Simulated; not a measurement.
TiPbO₃, a known structure type with other elements, at an estimated volume

```
Pb O Ti
1.0
     2.92818    2.93166    0.00000
     2.92818   -2.93166    0.00000
     0.00000    0.00000   -4.11039
Pb O Ti
1 3 1
Direct
  0.00000 0.00000 0.00000
  0.48200 0.03800 0.50000
  0.96200 0.51800 0.50000
  0.48000 0.52000 0.00000
  0.46900 0.53100 0.50000
```

Method: PBE, spin-orbit coupling; PAW, plane waves to 420 eV, 5×5×5 Γ-centred mesh, fermi-dirac occupations (width 0.1 eV), atoms fixed.

The state carries no moments; the state need not be the lowest.

(1) What is the formation energy?

(2) Where is the largest force?

(3) What is the band gap?

(4) Which orbitals make up the band edges?

(5) What does the stress say?

(6) Give the Bader charges.

Origin: a known structure type with other elements, at an estimated volume, so it need not be a known compound. Caveats: the SCF threshold is loose for a stress; atoms or cell far from equilibrium.

Answers

(1) -2.10 eV an atom against the elements' usual phases (free molecules for gases, crystals otherwise, with no correction for O₂ or N₂), so it is bound against them; other compounds may still compete. Relaxing would lower it.

(2) The largest is on Ti5: 0.77 eV/Å, components (0.00, 0.77, 0.00). It makes 43° with the line to a nearest neighbour, O2 at 2.04 Å, pointing towards it.

(3) The gap is 1.62 eV, indirect (the least direct gap found is 1.67 eV).

(4) Within 0.7 eV of the edges, the states project mainly on O p (93 %) below the gap and on Ti d (85 %) above it.

(5) The pressure is -15.8 GPa (compression positive), so with the atoms held at these fractions the cell would first shrink.

(6) Bader charges in e: Ti +2.23, Pb +1.34, O -1.19. In the mean Ti gives up most and O takes most.

The run behind this (5 atoms in its input) took 1.7 min of wall time on 2 threads (processor not recorded). The program was a development build.
